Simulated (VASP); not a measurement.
System: ZnO (zinc blende type), 2 atoms in the cell.

```xyz
2
Lattice="0.0000 2.3100 2.3100 2.3100 0.0000 2.3100 2.3100 2.3100 0.0000" Properties=species:S:1:pos:R:3 pbc="T T T"
Zn    0.0000    0.0000    0.0000
O     1.1550    1.1550    1.1550
```

These are results of VASP 6.6.1, HSE06, plane waves, standard recommended PAW potentials, not measurements.

Settings: cutoff 520 eV; orbitals from an earlier step on the same cell; potentials Zn O; PREC = Accurate; HFSCREEN = 0.208; HFRCUT = 0; PRECFOCK = Normal; Fermi–Dirac smearing of 0.02 eV; no spin polarisation.

(1) How do gap, pressure and energy move with the Γ-centred k-mesh?

Answers

(1) 
```json
{"mesh": "2³", "gap on the mesh (eV)": "2.402", "pressure (GPa)": "-1.67", "E − E(densest) (meV/atom)": "268.8"}
{"mesh": "4³", "gap on the mesh (eV)": "2.289", "pressure (GPa)": "-3.42", "E − E(densest) (meV/atom)": "6.4"}
{"mesh": "6³", "gap on the mesh (eV)": "2.267", "pressure (GPa)": "-3.46", "E − E(densest) (meV/atom)": "0.0"}
```

This cubic structure is a model: it isn't the usual form of the substance at ambient conditions, and such phases are metastable or hypothetical. Potentials made with PBE were used with another functional.

Time and hardware: 3 timed runs behind this (inputs of 2 atoms) took 13 s to 18 min of wall time each, on one MPI rank (processor not recorded). Launch command: `vasp_std`. The hosts were shared with other jobs, which can slow a run.
